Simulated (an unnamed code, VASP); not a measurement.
**Al26RuN27 (Ru_Al) in two plane-wave programs**

One calculation is typed for both programs; each brings its own data sets. How far apart do they land? Of the first pair: The structure shown is the start of the unnamed-code relaxation below; VASP solves that cell, so the two are compared at the walk's first step.

Method: plane waves, with VASP 6.6.1 beside it; r2SCAN, in the unnamed code.

## Step 1: Starting point

The cell holds 54 atoms: 26 Al, 27 N and 1 Ru. Cell: a = 9.269 Å, b = 9.269 Å, c = 9.269 Å, α = 60.0°, β = 60.0°, γ = 60.0°. It derives from AlN (AlN (F-43m)). Nearest the centre at fractional (0.333, 0.667, 0.667): Ru54 at 0.05 Å, N35 at 1.86 Å, N44 at 1.86 Å, N41 at 1.91 Å, N43 at 1.94 Å, Al3 at 3.04 Å, Al11 at 3.06 Å, Al13 at 3.07 Å.

As a file:

```xyz
54
Lattice="0.0000 6.5542 6.5542 6.5542 0.0000 6.5542 6.5542 6.5542 0.0000" Properties=species:S:1:pos:R:3 pbc="T T T"
Al    0.0479    6.5548    6.5685
Al    8.6900    2.1799    6.5453
Al   10.8998    4.4115    6.5414
Al    2.2094    6.5916    8.7167
Al    4.4121    8.7142    8.7472
Al    6.6035   10.9210    8.7310
Al    4.3978    0.0283    4.3994
Al    6.6026    8.7268   10.9265
Al    8.6970    4.3423    4.3711
Al    6.5444    8.7402    2.2338
Al    8.7296    4.4185    8.7411
Al    4.4077    6.5510    2.2167
Al    8.6950    8.7151    4.3723
Al    4.3713    4.3520    4.3226
Al    6.5242    6.5412    4.4073
Al    4.3963    2.1725    6.5138
Al    6.5429    4.3737    6.5057
Al    0.0467    4.3774    4.3534
Al    2.1957    6.5877    4.4049
Al   10.9018    8.7839   10.9246
Al    2.1595    4.4027    6.5266
Al    4.3351    6.5763    6.5254
Al    6.5151    8.7583    6.5786
Al   10.9242   10.8741    8.7458
Al    6.5975    6.5422    8.7608
Al    8.6914    8.7410    8.7545
N     1.0786    1.0447    1.0986
N     3.3180    3.3005    1.1091
N     5.4484    5.4942    1.0567
N     3.2320    1.0919    3.2986
N     5.4656    3.2940    3.2302
N     7.6590    5.5095    3.2853
N     5.4267    1.1226    5.4806
N     7.6797    3.2498    5.4361
N     9.7825    5.4618    5.4726
N     1.0492    3.3005    3.2679
N     3.2531    5.4818    3.3161
N     5.4236    7.6403    3.3087
N     3.2408    3.2869    5.4948
N     5.4970    5.4961    5.4525
N     7.6589    7.6950    5.4617
N     5.5032    3.2680    7.6200
N     7.6350    5.4298    7.6832
N     9.8327    7.6461    7.5966
N     1.1123    5.4834    5.4214
N     3.2302    7.6311    5.4700
N     5.4476    9.7865    5.4446
N     3.2772    5.4415    7.6009
N     5.4144    7.6549    7.6332
N     7.6130    9.7983    7.6296
N     5.4836    5.4618    9.8763
N     7.6220    7.6868    9.8479
N     9.8143    9.8534    9.7898
Ru    8.7073    6.5408    6.5906
```

## Step 2: unnamed code: relaxation, r2SCAN

The unnamed code runs on its PAW soft_1 files.

The two programs are compared at the cell with which this relaxation starts, whose forces are those of its first step.

Input file input.yaml:

```yaml
crystal:
  lattice:
    - [0.0, 6.55418986, 6.55418986]
    - [6.55418986, 0.0, 6.55418986]
    - [6.55418986, 6.55418986, 0.0]
  atoms:
    - { symbol: Al, position: [0.0, 0.0, 0.0] }
    - { symbol: "N", position: [0.08333333, 0.08333333, 0.08333333] }
    - { symbol: Al, position: [0.0, 0.0, 0.33333333] }
    - { symbol: "N", position: [0.08333333, 0.08333333, 0.41666667] }
    - { symbol: Al, position: [0.0, 0.0, 0.66666667] }
    - { symbol: "N", position: [0.08333333, 0.08333333, 0.75] }
    - { symbol: Al, position: [0.0, 0.33333333, 0.0] }
    - { symbol: "N", position: [0.08333333, 0.41666667, 0.08333333] }
    - { symbol: Al, position: [0.0, 0.33333333, 0.33333333] }
    - { symbol: "N", position: [0.08333333, 0.41666667, 0.41666667] }
    - { symbol: Al, position: [0.0, 0.33333333, 0.66666667] }
    - { symbol: "N", position: [0.08333333, 0.41666667, 0.75] }
    - { symbol: Al, position: [0.0, 0.66666667, 0.0] }
    - { symbol: "N", position: [0.08333333, 0.75, 0.08333333] }
    - { symbol: Al, position: [0.0, 0.66666667, 0.33333333] }
    - { symbol: "N", position: [0.08333333, 0.75, 0.41666667] }
    - { symbol: Al, position: [0.0, 0.66666667, 0.66666667] }
    - { symbol: "N", position: [0.08333333, 0.75, 0.75] }
    - { symbol: Al, position: [0.33333333, 0.0, 0.0] }
    - { symbol: "N", position: [0.41666667, 0.08333333, 0.08333333] }
    - { symbol: Al, position: [0.33333333, 0.0, 0.33333333] }
    - { symbol: "N", position: [0.41666667, 0.08333333, 0.41666667] }
    - { symbol: Al, position: [0.33333333, 0.0, 0.66666667] }
    - { symbol: "N", position: [0.41666667, 0.08333333, 0.75] }
    - { symbol: Al, position: [0.33333333, 0.33333333, 0.0] }
    - { symbol: "N", position: [0.41666667, 0.41666667, 0.08333333] }
    - { symbol: Al, position: [0.33333333, 0.33333333, 0.33333333] }
    - { symbol: "N", position: [0.41666667, 0.41666667, 0.41666667] }
    - { symbol: Al, position: [0.33333333, 0.33333333, 0.66666667] }
    - { symbol: "N", position: [0.41666667, 0.41666667, 0.75] }
    - { symbol: Al, position: [0.33333333, 0.66666667, 0.0] }
    - { symbol: "N", position: [0.41666667, 0.75, 0.08333333] }
    - { symbol: Al, position: [0.33333333, 0.66666667, 0.33333333] }
    - { symbol: "N", position: [0.41666667, 0.75, 0.41666667] }
    - { symbol: Ru, position: [0.33333333, 0.66666667, 0.66666667], spin: 1.0 }
    - { symbol: "N", position: [0.41666667, 0.75, 0.75] }
    - { symbol: Al, position: [0.66666667, 0.0, 0.0] }
    - { symbol: "N", position: [0.75, 0.08333333, 0.08333333] }
    - { symbol: Al, position: [0.66666667, 0.0, 0.33333333] }
    - { symbol: "N", position: [0.75, 0.08333333, 0.41666667] }
    - { symbol: Al, position: [0.66666667, 0.0, 0.66666667] }
    - { symbol: "N", position: [0.75, 0.08333333, 0.75] }
    - { symbol: Al, position: [0.66666667, 0.33333333, 0.0] }
    - { symbol: "N", position: [0.75, 0.41666667, 0.08333333] }
    - { symbol: Al, position: [0.66666667, 0.33333333, 0.33333333] }
    - { symbol: "N", position: [0.75, 0.41666667, 0.41666667] }
    - { symbol: Al, position: [0.66666667, 0.33333333, 0.66666667] }
    - { symbol: "N", position: [0.75, 0.41666667, 0.75] }
    - { symbol: Al, position: [0.66666667, 0.66666667, 0.0] }
    - { symbol: "N", position: [0.75, 0.75, 0.08333333] }
    - { symbol: Al, position: [0.66666667, 0.66666667, 0.33333333] }
    - { symbol: "N", position: [0.75, 0.75, 0.41666667] }
    - { symbol: Al, position: [0.66666667, 0.66666667, 0.66666667] }
    - { symbol: "N", position: [0.75, 0.75, 0.75] }
  host:
    repeats: [3, 3, 3]
    atoms:
      - { symbol: Al, position: [0.0, 0.0, 0.0] }
      - { symbol: "N", position: [0.25, 0.25, 0.25] }
basis:
  ecutwfc: 500
  xc_grid: 2
hamiltonian:
  xc: r2scan
  pseudopotentials: { kind: paw, paw: { folder: soft_1 } }
kpoints:
  mp_grid: { grid: [1, 1, 1], shift: [0.25, 0.25, 0.25] }
magnetization:
  spin_polarized: true
  initial_magnetization: 1
  spin_locking: { lock_magnetization: hard }
scf:
  occupations: { method: fixed }
  max_iter: 100
output:
  forces: true
  charged_corrections:
    epsilon: 4.64
    static_epsilon: 8.51
    defect_position: [0.333333, 0.666667, 0.666667]
relax:
  f_tol: 0.02
  max_steps: 80
  random_displacement: { amplitude: 0.05, seed: 7763 }
checkpoint:
  write: "../q0_M1.relax.run"
  compress: false
  write_wavefunctions: true
  write_every: 100000
```

On the command line:

```bash
$ dft run input.yaml --threads 4 --pin off --max-ram 7536MiB --backend cpu --events-out ev --progress --plain --runs-dir out
```

Numbers of over 12 decimals in the logs are rounded to 6 here.

Output:

```text
Warning: This run holds its total moment fixed (magnetization.spin_locking.lock_magnetization: hard) and mixes its density by anderson or broyden (scf.mixing.algorithm, typed or taken by auto). Slabs with a fixed moment have converged under broyden above another state at the same moment, at the default mixing steps and at smaller ones, and under scf.lower_state_search: standard, light or off a state that such a mixer [...]
Engine: dft, aarch64-unknown-linux-gnu
Pseudopotentials: kind: paw
Pseudopotential: Al, paw, valence charge 3, recommended cutoff 500 eV (meta_gga), soft_1/Al.paw
Pseudopotential: N, paw, valence charge 5, recommended cutoff 500 eV (meta_gga), soft_1/N.paw
Pseudopotential: Ru, paw, valence charge 16, recommended cutoff 500 eV (meta_gga), soft_1/Ru.paw
Functional definition: r2SCAN
  parameter k0 = 0.174
  parameter k1 = 0.065
  parameter a1 = 4.9479
  exchange = r2scan_x(k0 = k0, k1 = k1, a1 = a1)
  correlation = r2scan_c
Crystal: 54 atoms, lattice volume = 563.102 Å³
Basis set: ecut = 500 eV, 14331 PW (Γ), exchange–correlation on 144×144×144 points (8 copies of the dense FFT grid, shifted against one another)
Bands: 169, of which v1, the nominal top of the filled ones, is band 115 counted from 1 (114 counted from 0)
Symmetry: 1 space group operations
k-points: 1
Non-local potential: Al, projectors of the file, l = 0: 2, l = 1: 2, l = 2: 1
Non-local potential: N, projectors of the file, l = 0: 2, l = 1: 2, l = 2: 1
Non-local potential: Ru, projectors of the file, l = 0: 3, l = 1: 2, l = 2: 2, l = 3: 1
PAW form: soft (Blöchl's): semilocal exchange-correlation on the pseudo side does not see the compensation charge
PAW frozen core: Al, regenerated for the run's functional (the file was generated under x = pbe(κ = 0.804, μ = 0.219515), c = pbe(β = 0.066725))
PAW frozen core: N, regenerated for the run's functional (the file was generated under x = pbe(κ = 0.804, μ = 0.219515), c = pbe(β = 0.066725))
PAW frozen core: Ru, regenerated for the run's functional (the file was generated under x = pbe(κ = 0.804, μ = 0.219515), c = pbe(β = 0.066725))
PAW one-centre angular grid: Al, 302 points (default); XC on 160 Gauss nodes
PAW one-centre angular grid: N, 302 points (default); XC on 160 Gauss nodes
PAW one-centre angular grid: Ru, 590 points (default); XC on 160 Gauss nodes
Initial density: superposition of atomic densities (chi_scale 0.1, normalization cell, long waves kept (reshape's long-wave potential 0.02 eV rms))
Starting moments: Σ|m| = 1 μB on 1 of 54 sites
Initial wavefunctions: pseudopotential atomic-orbital guess
Functional: x = r2scan, c = r2scan; τ floored in thin density (d = 2e-4 eV/Å³)
SCF iter   1: F=—  HF=-30435.456190 eV  |F-HF|=—  |Δ(HF+E_count)|=         —  Δρ=7.04e-2 (↑7.04e-2 ↓6.88e-2)  dr2=1.32e2  dr2_τ=3.81e0  dr2_m=2.35e-1  M=1.000 μB ∫|m|=1.077 μB  β_m=1.20  ethr=3.10e-3  ⟨swp⟩=4.0  Hψ=1087  notcnv=0  defer=102
preconditioner: auto → Resta (q_TF=auto, 2.348 Å⁻¹)  ε∞=3.4  [insulator: Δε(μ)=0.093 eV  Ē_g=14.943 eV  n_scr=136 (ndim 8)  ℏωp=23.3 eV  f_vac=0.000  ε∞_Penn≈3.4]
spin=Collinear: Resta preconditioning applied to the charge; magnetization (m = ρ↑ − ρ↓) channel mixes plain (no charge-response kernel on spin).
SCF iter   2: F=—  HF=-30410.243913 eV  |F-HF|=—  |Δ(HF+E_count)|=    2.52e1  Δρ=3.59e-2 (↑3.59e-2 ↓3.58e-2)  dr2=3.44e1  dr2_τ=3.58e-1  dr2_m=1.18e-2  M=1.000 μB ∫|m|=1.132 μB  β_m=1.20  ethr=3.10e-3  ⟨swp⟩=3.0  Hψ=594  notcnv=0  defer=105  κ⁻¹=1.0e0(r=1)
SCF iter   3: F=—  HF=-30406.324588 eV  |F-HF|=—  |Δ(HF+E_count)|=    3.92e0  Δρ=1.86e-2 (↑1.85e-2 ↓1.86e-2)  dr2=5.26e0  dr2_τ=5.66e-2  dr2_m=9.91e-3  M=1.000 μB ∫|m|=1.182 μB  β_m=1.20  ethr=3.10e-3  ⟨swp⟩=2.0  Hψ=577  notcnv=0  defer=103  κ⁻¹=8.3e-2(r=2)
SCF iter   4: F=—  HF=-30406.897613 eV  |F-HF|=—  |Δ(HF+E_count)|=   5.73e-1  Δρ=1.21e-2 (↑1.21e-2 ↓1.20e-2)  dr2=1.62e0  dr2_τ=2.37e-2  dr2_m=5.73e-4  M=1.000 μB ∫|m|=1.188 μB  β_m=1.20  ethr=2.30e-3  ⟨swp⟩=3.0  Hψ=449  notcnv=0  defer=105  κ⁻¹=7.2e-3(r=3)
SCF iter   5: F=—  HF=-30407.069106 eV  |F-HF|=—  |Δ(HF+E_count)|=   1.71e-1  Δρ=3.21e-3 (↑3.21e-3 ↓3.21e-3)  dr2=1.23e-1  dr2_τ=3.43e-3  dr2_m=5.99e-4  M=1.000 μB ∫|m|=1.188 μB  β_m=1.20  ethr=7.09e-4  ⟨swp⟩=2.0  Hψ=246  notcnv=0  defer=105  κ⁻¹=1.8e-3(r=4)
[...]
atom  38  N      0.00007756    -0.00068971    -0.00163174
  atom  39  Al    -0.00055045    -0.00270287     0.00055885
  atom  40  N      0.00131451     0.00064904    -0.00048717
  atom  41  Al     0.00137088     0.00106447    -0.00031868
  atom  42  N     -0.00092049    -0.00066098    -0.00234015
  atom  43  Al     0.00147354    -0.00052176    -0.00123010
  atom  44  N      0.00178855    -0.00037126     0.00079213
  atom  45  Al    -0.00020875    -0.00198042    -0.00010697
  atom  46  N      0.00135692    -0.00306139    -0.00067311
  atom  47  Al     0.00119288    -0.00035815    -0.00045852
  atom  48  N      0.00090087    -0.00143735    -0.00057794
  atom  49  Al     0.00171745     0.00022112     0.00121239
  atom  50  N     -0.00079897     0.00013644    -0.00085063
  atom  51  Al    -0.00247876    -0.00152060     0.00262455
  atom  52  N      0.00050290    -0.00234165    -0.00133288
  atom  53  Al     0.00102106     0.00108623    -0.00029351
  atom  54  N      0.00170522    -0.00066869     0.00071137
  max |Σ_I F_I| component: 1.97e-2 eV/Å
--- Band table (eV) ---
  k-point 0 ↑: bands = [... 111 lower, 6.9775, 8.8046, 8.8049, 9.4448, 10.3777, 10.3784, 12.1874, 12.3494, ... 50 higher]
  k-point 0 ↓: bands = [... 111 lower, 6.9871, 8.9679, 8.9684, 10.5067, 10.5072, 10.8740, 12.2414, 12.3775, ... 50 higher]
--- Relaxed structure (10 steps of the walk, 9 accepted, 0 SCFs on fresh bases) ---
  F+E_penalty+E_count = -30409.44524637 eV   max|allowed force component| = 8.386e-3 eV/Å
  atoms:
    - { symbol: Al, position: [0.00103595, -0.000727551, 5.897200917548374e-5] }
    - { symbol: N, position: [0.084255, 0.083016, 0.083797] }
    - { symbol: Al, position: [0.000674745, -0.000760141, 0.333292] }
    - { symbol: N, position: [0.084684, 0.082772, 0.417331] }
    - { symbol: Al, position: [-0.00141937, 0.00413193, 0.666609] }
    - { symbol: N, position: [0.084238, 0.083396, 0.750196] }
    - { symbol: Al, position: [0.000680145, 0.332512, 2.5728607329161823e-5] }
    - { symbol: N, position: [0.084704, 0.416553, 0.083553] }
    - { symbol: Al, position: [0.000995534, 0.332824, 0.333619] }
    - { symbol: N, position: [0.084437, 0.416238, 0.417036] }
    - { symbol: Al, position: [0.000794681, 0.332599, 0.667077] }
    - { symbol: N, position: [0.083250, 0.415098, 0.751184] }
    - { symbol: Al, position: [-0.00143319, 0.665857, 0.00490171] }
    - { symbol: N, position: [0.084244, 0.749404, 0.084182] }
    - { symbol: Al, position: [0.000794656, 0.666289, 0.333386] }
    - { symbol: N, position: [0.083232, 0.750407, 0.415877] }
    - { symbol: Al, position: [0.000731806, 0.664216, 0.664965] }
    - { symbol: N, position: [0.066452, 0.755397, 0.756145] }
    - { symbol: Al, position: [0.334224, -0.00155488, -0.000786343] }
    - { symbol: N, position: [0.417776, 0.082380, 0.083179] }
    - { symbol: Al, position: [0.333983, 0.00409826, 0.331270] }
    - { symbol: N, position: [0.417617, 0.083421, 0.416825] }
    - { symbol: Al, position: [0.334869, -0.00167502, 0.667436] }
    - { symbol: N, position: [0.417148, 0.083318, 0.749770] }
    - { symbol: Al, position: [0.334001, 0.330452, 0.00488506] }
    - { symbol: N, position: [0.417604, 0.416043, 0.084204] }
    - { symbol: Al, position: [0.334479, 0.332610, 0.333401] }
    - { symbol: N, position: [0.418596, 0.415080, 0.415864] }
    - { symbol: Al, position: [0.332366, 0.332623, 0.664958] }
    - { symbol: N, position: [0.423537, 0.398343, 0.756147] }
    - { symbol: Al, position: [0.334866, 0.666669, -0.000870997] }
    - { symbol: N, position: [0.417161, 0.749006, 0.084102] }
    - { symbol: Al, position: [0.332349, 0.664197, 0.333421] }
    - { symbol: N, position: [0.423549, 0.755390, 0.399118] }
    - { symbol: Ru, position: [0.325564, 0.657430, 0.658149] }
    - { symbol: N, position: [0.422515, 0.754266, 0.755079] }
    - { symbol: Al, position: [0.667513, -0.000634304, 0.000138711] }
    - { symbol: N, position: [0.750999, 0.082791, 0.083575] }
    - { symbol: Al, position: [0.667478, -0.000732654, 0.333629] }
    - { symbol: N, position: [0.751195, 0.083014, 0.416859] }
    - { symbol: Al, position: [0.666582, -0.00155517, 0.666839] }
    - { symbol: N, position: [0.750516, 0.082413, 0.750396] }
    - { symbol: Al, position: [0.667475, 0.332835, 5.064891949368988e-5] }
    - { symbol: N, position: [0.751196, 0.416076, 0.083791] }
    - { symbol: Al, position: [0.667432, 0.332501, 0.333286] }
    - { symbol: N, position: [0.750964, 0.416517, 0.417313] }
    - { symbol: Al, position: [0.672253, 0.330481, 0.666595] }
    - { symbol: N, position: [0.751620, 0.416026, 0.750196] }
    - { symbol: Al, position: [0.666589, 0.666060, -0.00078748] }
    - { symbol: N, position: [0.750506, 0.749629, 0.083184] }
    - { symbol: Al, position: [0.672252, 0.665812, 0.331277] }
    - { symbol: N, position: [0.751624, 0.749409, 0.416823] }
    - { symbol: Al, position: [0.666552, 0.666643, 0.667431] }
    - { symbol: N, position: [0.751452, 0.748996, 0.749773] }
```

The job ended after 3.3 min (4 threads of Arm Neoverse V1, shared host; peak memory 1.9 GiB).

The column dr2 measures how far the density is from self-consistency, as an energy; F and HF (Harris–Foulkes) agree once it is small.

(Continued in part 2 of 2.)

[Lines on the potential files, build, host, timing and source positions are cut from VASP's logs without a mark.]

[Logs are printed without paths, hosts, clocks, repeated set-up lines and the standing remarks that a program may print on its own settings, such as how far it seeks lower states.]

[Hosts, paths, dates, database ids (printed as entryN), source tags and the programs' standing remarks are cut or masked in the printed files.]

[VASP runs that did not converge can be left out without a line of their own.]
